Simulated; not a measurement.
Ordered cells of (Al,Ga)N on the wurtzite lattice and the end members AlN and GaN in the same lattice type (10.40 and 11.37 Å³ an atom), all relaxed with r2SCAN; x is the share of Ga. No spin polarisation and no zero-point or thermal terms; whether a cell exists isn't addressed.

- Al₃GaN₄ (Pm, 8 atoms): it is monoclinic, Pm (No. 6); conventional cell a = 5.038 Å, b = 3.125 Å, c = 5.410 Å, β = 90.0°, 10.65 Å³ an atom. Al is surrounded by 4 N at 1.89–1.90 Å; Al is surrounded by 4 N at 1.88–1.90 Å; Ga is surrounded by 4 N at 1.93–1.96 Å; N is surrounded by 3 Al at 1.89–1.90 Å and 1 Ga at 1.94 Å; N is surrounded by 2 Al at 1.88–1.89 Å and 2 Ga at 1.93 Å; N is surrounded by 4 Al at 1.90 Å; N is surrounded by 3 Al at 1.89 Å and 1 Ga at 1.96 Å.
- AlGaN₂ (P3m1, 4 atoms): it is trigonal, P3m1 (No. 156); a = 3.143 Å, c = 5.093 Å in the conventional setting, 10.90 Å³ an atom. Around Al lie 4 N at 1.89–1.90 Å; around Ga lie 4 N at 1.93–1.96 Å; around N lie 1 Al at 1.89 Å and 3 Ga at 1.93 Å; around N lie 3 Al at 1.90 Å and 1 Ga at 1.96 Å.
- AlGaN₂ (Pmn2_1, 8 atoms): the symmetry is Pmn2_1 (No. 31, orthorhombic); conventional cell a = 3.144 Å, b = 5.445 Å, c = 5.087 Å, 10.89 Å³ an atom. Al is surrounded by 4 N at 1.88–1.90 Å; Ga is surrounded by 4 N at 1.94–1.96 Å; N is surrounded by 3 Al at 1.90 Å and 1 Ga at 1.96 Å; N is surrounded by 1 Al at 1.88 Å and 3 Ga at 1.94–1.95 Å.
- AlGa₃N₄ (P3m1, 8 atoms): space group P3m1 (No. 156), trigonal; conventional cell a = 3.163 Å, c = 10.278 Å, 11.13 Å³ an atom. Around Al lie 4 N at 1.89–1.91 Å; around Ga lie 4 N at 1.94–1.95 Å; around Ga lie 4 N at 1.94–1.96 Å; around N lie 1 Al at 1.89 Å and 3 Ga at 1.94 Å; around N lie 4 Ga at 1.94–1.95 Å; around N lie 3 Al at 1.91 Å and 1 Ga at 1.96 Å.
- AlGa₃N₄ (Pm, 8 atoms): it is monoclinic, Pm (No. 6); a = 5.139 Å, b = 3.163 Å, c = 5.477 Å, β = 90.0° in the conventional setting, 11.13 Å³ an atom. Around Al lie 4 N at 1.89–1.90 Å; around Ga lie 4 N at 1.95–1.96 Å; around Ga lie 4 N at 1.94–1.96 Å; around Ga lie 4 N at 1.94–1.95 Å; around N lie 1 Al at 1.90 Å and 3 Ga at 1.94 Å; around N lie 4 Ga at 1.94–1.95 Å; around N lie 2 Al at 1.90 Å and 2 Ga at 1.96 Å; around N lie 1 Al at 1.89 Å and 3 Ga at 1.95 Å.

| cell | x | energy above the end members (meV/atom) | volume against the straight line (%) |
| --- | --- | --- | --- |
| Al₃GaN₄ (Pm, 8 atoms) | 0.250 | +4 | 0.0 |
| AlGaN₂ (P3m1, 4 atoms) | 0.500 | +8 | +0.1 |
| AlGaN₂ (Pmn2_1, 8 atoms) | 0.500 | +4 | 0.0 |
| AlGa₃N₄ (P3m1, 8 atoms) | 0.750 | +5 | 0.0 |
| AlGa₃N₄ (Pm, 8 atoms) | 0.750 | +4 | 0.0 |

The energies are static r2SCAN values for these orderings, counted from the weighted end members.

Timing: 26 of the runs behind this (inputs of 4 to 8 atoms) took 2.1 to 78 s of wall time each (median 18 s), on 2 to 4 threads of various AMD EPYC, Arm Neoverse and Intel Xeon processors. Of these: r2SCAN single point (6 runs), 3.9 to 27 s each; r2SCAN relaxation (6 runs), 14 to 52 s each. Launch command of the longest: `dft run input.yaml --threads 2 --pin off --max-ram 29491MiB --backend cpu --events-out ev --progress --plain --runs-dir out`. This isn't a like-for-like benchmark. The hosts were shared with other jobs. The program was a development build.
